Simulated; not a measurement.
Level of theory: DFT PBE, scalar-relativistic, plane waves, PAW. Settings: cutoff 420 eV, Γ-centred meshes spaced at most about 0.3 Å⁻¹, and about 0.25 Å⁻¹ or finer for metals (2π included), Gaussian smearing. No spin polarisation.

These are static total energies at zero pressure.

Question: Order these relaxed structures of Na3HfO by energy, lowest first, with the energy over the lowest of them.
A.

```
CELL_PARAMETERS angstrom
6.66324 0.00000 0.00000
-3.33162 5.77053 0.00000
0.00000 0.00000 3.92814
ATOMIC_POSITIONS crystal
Na 0.50000 0.00000 0.50000
Na 0.00000 0.50000 0.50000
Na 0.50000 0.50000 0.50000
Hf 0.00000 0.00000 0.00000
O 0.00000 0.00000 0.50000
```

B.

```
CELL_PARAMETERS angstrom
4.75017 0.00000 0.00000
0.00000 4.75017 0.00000
0.00000 0.00000 4.75017
ATOMIC_POSITIONS crystal
Na 0.50000 0.00000 0.00000
Na 0.00000 0.50000 0.00000
Na 0.00000 0.00000 0.50000
Hf 0.50000 0.50000 0.50000
O 0.00000 0.00000 0.00000
```

Answer: A (0 meV/atom), B (763 meV/atom). Forms: A P6/mmm; B antiperovskite type, Pm-3m. Counting Hf or Na atoms around O (for each partner element, those within 1.25 times its shortest distance or 1.15 times the sum of covalent radii, where it is the nearest in units of that sum or under 1.3): A has O 2; B has O 6. Both come from invented guesses.

Spin–orbit coupling, which can matter for Hf, is left out. A magnetic state wasn't ruled out in cells without spin, among them P6/mmm, Pm-3m. Cells relaxed within their symmetry can be saddle points. Some types were kept out of the candidates beforehand, so the set may lack a known form.
